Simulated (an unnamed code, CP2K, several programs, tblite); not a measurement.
Energy against volume for an ordered 4-atom cell of B2SbP on the zincblende lattice (R3m), at fixed shape and fractional coordinates, computed by several methods (PBE and r2SCAN, where shown, with plane waves in the unnamed code); the cell shown is that of r2SCAN. With free coordinates or axes held, a curve is too stiff, and on another method's shape its minimum isn't the method's own volume. The symmetry is R3m (No. 160, trigonal); conventional cell a = 3.468 Å, c = 17.061 Å, 14.81 Å³ an atom. P is surrounded by 4 B at 1.93–2.09 Å; Sb is surrounded by 4 B at 2.18–2.29 Å; B is surrounded by 3 P at 2.09 Å and 1 Sb at 2.29 Å; B is surrounded by 1 P at 1.93 Å and 3 Sb at 2.18 Å. Computed, not measured; no magnetism was allowed, and whether the structure is a known phase isn't checked. Energies count from each curve's lowest point; fits are third-order Birch-Murnaghan.

```cif
data_structure
_symmetry_space_group_name_H-M 'R3m:H'
_symmetry_Int_Tables_number 160
_cell_length_a 3.4681
_cell_length_b 3.4681
_cell_length_c 17.0612
_cell_angle_alpha 90.000
_cell_angle_beta 90.000
_cell_angle_gamma 120.000
_cell_volume 177.72
loop_
_atom_site_label
_atom_site_type_symbol
_atom_site_symmetry_multiplicity
_atom_site_Wyckoff_symbol
_atom_site_fract_x
_atom_site_fract_y
_atom_site_fract_z
_atom_site_occupancy
P1 P 3 a 0.00000 0.00000 0.00222 1
Sb1 Sb 3 a 0.33333 0.66667 0.16578 1
B1 B 3 a 0.33333 0.66667 0.29983 1
B2 B 3 a 0.00000 0.00000 0.11550 1
```

light PBE (260 eV and a coarse mesh), on the shape of the cell shown:
```tsv
V (Å³/atom)	E (meV/atom)
13.625	58.04
14.218	22.14
14.810	0.00
15.402	3.45
15.995	23.29
16.587	61.99
```
The points scatter about the fit by more than 0.3 meV an atom, since at so low a cutoff the number of plane waves jumps with the volume, so no fit is quoted.

Problem. PBE, on the shape of its own relaxed cell, gives
```tsv
V (Å³/atom)	E (meV/atom)
14.063	23.11
14.512	5.50
14.961	0.00
15.410	4.91
15.859	18.72
```
What equilibrium volume and bulk modulus follow?

Solution. V₀ = 14.96 Å³ an atom and B₀ = 123 GPa.

r2SCAN, on the shape of its own relaxed cell:
```tsv
V (Å³/atom)	E (meV/atom)
13.921	24.04
14.366	5.69
14.810	0.00
15.254	5.18
15.699	19.68
```
V₀ = 14.81 Å³ an atom and B₀ = 130 GPa.

Problem. GFN1-xTB (tblite), on the shape of the cell shown, as a cluster of 108 atoms at the zone centre, gives
```
V (Å³/atom)  E (meV/atom)
     13.033         65.85
     13.921          2.98
     14.810          0.00
     15.699         36.09
     16.587         93.44
```
What equilibrium volume and bulk modulus follow?

Solution. V₀ = 14.39 Å³ an atom and B₀ = 136 GPa.

PBE/DZVP (CP2K), on the shape of the cell shown:
```
V (Å³/atom)  E (meV/atom)
     13.033        135.87
     13.921         38.10
     14.810          0.00
     15.699          6.14
     16.587         45.03
```
V₀ = 15.10 Å³ an atom and B₀ = 122 GPa.

Wall time of the runs, where recorded: PBE single point in the unnamed code (11 runs, 4 atoms), 0.26 to 1.4 s each on 2 threads; r2SCAN single point in the unnamed code (5 runs, 4 atoms), 3 to 3.5 s each on 2 threads. They ran on AMD EPYC 9R45 (Zen 5). The times give a sense of scale, and aren't a controlled comparison. The hosts were shared, so the times are rough. The unnamed code was a development build.
